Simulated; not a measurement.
A set of 12 reactions (hydrogen abstraction), with CCSD(T)/CBS values in kJ/mol:

| reaction | ΔE |
| --- | --- |
| `CCCC` + F• → `C[CH]CC`• + H–F | -147.8 |
| `C#[C][SnH3]` + Cl• → `C#[C][SnH2]`• + HCl | -109.4 |
| `F[SiH](F)[SeH]` + `[SiH3]`• → `F[Si](F)[SeH]`• + SiH₄ | 10.8 |
| `[F][GaH][Cl]` + F• → `[F][Ga][Cl]`• + H–F | -236.5 |
| `O[SiH2]S` + H• → `O[SiH2][S]`• + H₂ | -62.7 |
| `CNC` + `F[C](F)F`• → `C[N]C`• + `FC(F)F` | -48.9 |
| `O[SiH2]S` + `[CH3]`• → `O[SiH2][S]`• + CH₄ | -74.4 |
| `[F][SnH]([Cl])[Br]` + `[CH3]`• → `[F][Sn]([Cl])[Br]`• + CH₄ | -154.0 |
| `F[SiH2]I` + `[SiH3]`• → `F[SiH]I`• + SiH₄ | 0.9 |
| `[F][SnH]([Cl])[Br]` + F• → `[F][Sn]([Cl])[Br]`• + H–F | -277.6 |
| `[CH3][SnH2][SiH3]` + `F[C](F)F`• → `[CH3][SnH][SiH3]`• + `FC(F)F` | -144.6 |
| `F[SiH2]F` + `[CH3]`• → `F[SiH]F`• + CH₄ | -43.8 |

Calculated with an electronic-structure code (gas phase, PBE0-D4/def2-TZVP geometries, no zero-point term in ΔE). CCSD(T)/CBS is the MP2 limit (def2-TZVPP, def2-QZVPP) plus CCSD(T) − MP2 in def2-TZVPP, frozen cores. Small cases extrapolate CCSD(T) itself. Functionals use def2-TZVPP. B3LYP here is the variant with VWN-RPA as its local correlation; programs differ in this. No spin–orbit coupling; open shells (•) take unrestricted orbitals. Spin–orbit coupling would lower the free atoms: a little for Cl, F. Elements past krypton have def2 core potentials. For Br, Ga, I, Se, Sn outer-core shells are correlated without core-valence functions, so the limit isn't a true one: a few kJ/mol of doubt a bond, and 10 to 20 or more in all where bonds break to atoms. Scalar relativity is left out up to krypton. One conformer a species, not always the lowest.

Question: Give the mean, mean absolute and largest difference (level minus CCSD(T)/CBS, kJ/mol) for: revPBE-D4, B3LYP-D4, CAM-B3LYP-D4, ωB97X-V, B2PLYP, BHLYP, HF/def2-SVP, MP2/def2-SVP, CCSD(T)/def2-SVP, SCS-MP2/def2-TZVPP, CCSD/def2-TZVPP, HF/def2-QZVPP, MP2/CBS(def2), CCSD/CBS(def2). (Best estimate.)

Answer: the program gave:
| level | mean | mean absolute | largest |
| --- | --- | --- | --- |
| revPBE-D4 | -11.7 | 13.5 | -30.9 |
| B3LYP-D4 | -7.5 | 8.3 | -23.7 |
| CAM-B3LYP-D4 | -3.2 | 4.9 | -12.0 |
| ωB97X-V | 2.0 | 6.6 | 12.2 |
| B2PLYP | -3.8 | 4.9 | -15.5 |
| BHLYP | 5.5 | 12.3 | 29.5 |
| HF/def2-SVP | 37.4 | 41.0 | 122.8 |
| MP2/def2-SVP | 7.6 | 12.1 | 26.5 |
| CCSD(T)/def2-SVP | 11.2 | 13.3 | 42.3 |
| SCS-MP2/def2-TZVPP | 2.8 | 4.5 | 12.4 |
| CCSD/def2-TZVPP | 5.5 | 8.0 | 20.3 |
| HF/def2-QZVPP | 33.2 | 37.1 | 112.2 |
| MP2/CBS(def2) | -4.8 | 12.0 | -28.7 |
| CCSD/CBS(def2) | 2.5 | 3.7 | 8.1 |

The largest T1 diagnostic in the set is 0.019, for `C#[C][SnH2]`• (customary mark 0.045).

CCSD(T)/CBS is a level of theory with its own doubt, and the functionals carry their triple-zeta basis error, so these figures describe this set and don't rank the functionals.

Wall times of runs on species here (2 to 14 atoms): revPBE-D4/def2-TZVPP single point (29 runs), 0.1 to 7 s each on 2 to 4 threads; PBE0-D4/def2-TZVPP single point (29 runs), 0.05 to 11 s each on 2 to 4 threads; CAM-B3LYP-D4/def2-TZVPP single point (29 runs), 0.1 to 18 s each on 2 to 4 threads; CCSD(T)/def2-TZVPP single point (29 runs), 0.1 s to 24 min each on 2 to 4 threads, plus one NVIDIA H100 GPU for 4 of the runs; PBE0-D4/def2-TZVP relaxation (29 runs), 0.15 s to 2.5 min each on 2 to 4 threads; PBE0-D4/def2-TZVP vibrational analysis (28 runs), 0.15 s to 3.1 min each on 2 to 4 threads. They ran on various AMD EPYC and Arm Neoverse processors (where recorded). Some hosts and some GPUs were shared, and the program was a development build.
